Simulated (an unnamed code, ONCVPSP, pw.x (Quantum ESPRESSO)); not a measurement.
Equation-of-state test of one ONCV potential (osmium)

| Item | Value |
| --- | --- |
| Element | osmium |
| Generator | ONCVPSP 4.0.1 |
| Type | optimised norm-conserving Vanderbilt (ONCV) |
| Functional | PBE |
| Relativity | scalar-relativistic |
| Frozen core | [Xe] 4f14 |
| Valence charge | 8 |
| Reference configuration | 5d6 6s1.5 6p0.5 |
| Partial waves | 6s: rc 2.25 bohr, ncon 3, nbas 6, qcut 2.6 1/bohr, 2 projectors, debl 2.2 Ha; 6p: rc 3.55 bohr, ncon 4, nbas 7, qcut 2.7 1/bohr, 2 projectors, debl 3.3 Ha; 5d: rc 2.25 bohr, ncon 4, nbas 9, qcut 6.4 1/bohr, 1 projector |
| Local potential | polynomial inside 2.10 bohr (lpopt 2, dvloc0 -1 Ha) |
| Core correction | Teter function, fcfact 4.5, rcfact 1.65 |

Atomic tests: cutoffs needed: 15 Ha and 17 Ha (the cutoffs (Ha) at which the residual kinetic energy of the hardest occupied pseudo-wave falls to 1 and 0.1 mHa per electron); ghost test: no bound ghost flagged; GHOST(+) flagged for s at 57.2 eV, p at 98.3 eV; largest excitation error: -305 meV (all-electron minus pseudo) for 5d6 6s0 6p0, out of 4 test configurations.

Crystal test: bcc Os in pw.x 7.5, no spin, 15³ k-points, Fermi–Dirac smearing 0.01 Ry, cutoffs 50/200 Ry. The reference is all-electron LAPW (unnamed code) with the same functional, mesh and smearing; V0 and B0 come from Birch–Murnaghan fits to the pressures at five volumes. Errors are pseudo minus all-electron; Δ is the rms difference of the E(V) curves that follow from these fits, minima aligned, over ±6 % about the mean V0. Mesh and smearing are coarse, so the numbers serve the comparison and aren't converged zero-temperature values; the lattice is a test structure that the element need not adopt.

```csv
V (Å³/atom),P all-electron (GPa),P pseudo (GPa)
14.054,20.14,17.69
14.424,9.33,7.42
14.794,-0.02,-1.42
15.164,-8.10,-9.05
15.534,-15.08,-15.63
```

All-electron: a0 = 3.093 Å (V0 = 14.79 Å³/atom), B0 = 347.4 GPa.

Pseudopotential: mean pressure error (GPa): -1.45; a0 (Å): 3.089; a0 error (%): -0.14; B0 error (%): -3.5; Δ (meV/atom): 4.9. The largest radius (3.55 bohr) exceeds half the bond length (2.53 bohr), so the spheres overlap, which is one possible source of error among others.

Task: At the middle volume, how do free energy and pressure move when the wave cutoff is lowered (ecutrho kept at four times it)?

Result:

| cutoff (Ry) | shift of F (meV/atom) | shift of P (GPa) |
| --- | --- | --- |
| 22 | +2011.0 | -96.21 |
| 30 | +125.6 | -11.03 |
| 40 | +0.8 | -0.08 |

The run at the middle volume (120 k-points, 7 iterations) took about 7.2 s on one core of a shared host (Intel(R) Xeon(R) Platinum 8488C, 192 threads, 744 GiB, load 18).
